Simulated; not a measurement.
Method: DFT PBE, scalar-relativistic, plane waves, PAW. Several structures of BaCdCl₄ from a search were relaxed, and the powder pattern of one of them was computed from 10° to 70° in 2θ (λ = 1.5406 Å).

Cu Kα1 powder pattern (kinematic, no thermal factors).
2θ (°) (relative intensity): 18.06 (100), 22.13 (9), 25.64 (9), 28.71 (65), 30.86 (9), 34.12 (66), 35.94 (2), 36.58 (30), 40.54 (1), 41.08 (17), 43.17 (11), 45.14 (4), 47.15 (36), 48.99 (16), 52.22 (1), 52.64 (11), 52.70 (8), 55.74 (3), 56.17 (7), 57.83 (6), 59.06 (2), 59.44 (7), 59.50 (5), 61.11 (4), 62.67 (14), 64.29 (15), 68.53 (1), 68.91 (6)

Problem. Which structure gives it?
A.

```
Ba Cd Cl
1.0
     6.24145   -2.04640    0.00000
     6.24145    2.04640    0.00000
    -5.75390    0.00000    6.67346
Ba Cd Cl
1 1 4
Cartesian
  0.0000 0.0000 0.0000
  -2.8770 0.0000 3.3367
  1.8044 0.0000 4.3562
  -1.5463 0.0000 5.5115
  4.9246 0.0000 2.3172
  8.2753 0.0000 1.1620
```

B.

```
Ba Cd Cl
1.0
    -2.83300    2.83300    6.93864
     2.83300   -2.83300    6.93864
     2.83300    2.83300   -6.93864
Ba Cd Cl
1 1 4
Cartesian
  0.0000 2.8330 3.4693
  0.0000 0.0000 0.0000
  0.0000 2.8330 0.3310
  0.0000 0.0000 2.5411
  0.0000 2.8330 6.6076
  0.0000 0.0000 11.3362
```

C.

```
Ba Cd Cl
1.0
    -3.47116    3.47116    4.01386
     3.47116   -3.47116    4.01386
     3.47116    3.47116   -4.01386
Ba Cd Cl
1 1 4
Direct
  0.50000 0.50000 0.00000
  0.00000 0.00000 0.00000
  0.97965 0.38853 0.00000
  0.38853 0.97965 0.00000
  0.61147 0.61147 0.59112
  0.02035 0.02035 0.40888
```

D.

```
Ba Cd Cl
1.0
     4.71969   -4.78684    0.00000
     4.71969    4.78684    0.00000
     0.00000    0.00000    4.36336
Ba Cd Cl
1 1 4
Direct
  0.00000 0.00000 0.00000
  0.50000 0.50000 0.50000
  0.22335 0.22335 0.50000
  0.77665 0.77665 0.50000
  0.32255 0.67745 0.00000
  0.67745 0.32255 0.00000
```

Solution. C. Its strongest line, at 2θ = 18.06°, has d = λ/(2 sin θ) = 4.909 Å and is the (1 1 0) reflection of the conventional I-42m cell with a = 6.942 Å, c = 8.028 Å. The others have their strongest lines at 16.9° (I-4m2); 24.3° (Cmmm); 31.7° (C2/m). In energy it is the lowest of those shown.

These are computed cells and needn't be stable.

Cost: 4 of the runs behind this (PBE cell relaxation; inputs of 6 atoms) took 39 to 85 s of wall time each, on one thread of Arm Neoverse V2. Launch command: `dft run input.yaml --threads 1 --pin off --max-ram 2560MiB --backend cpu --events-out ev --progress --plain --runs-dir out`. The hosts were shared, and the program was a development build.
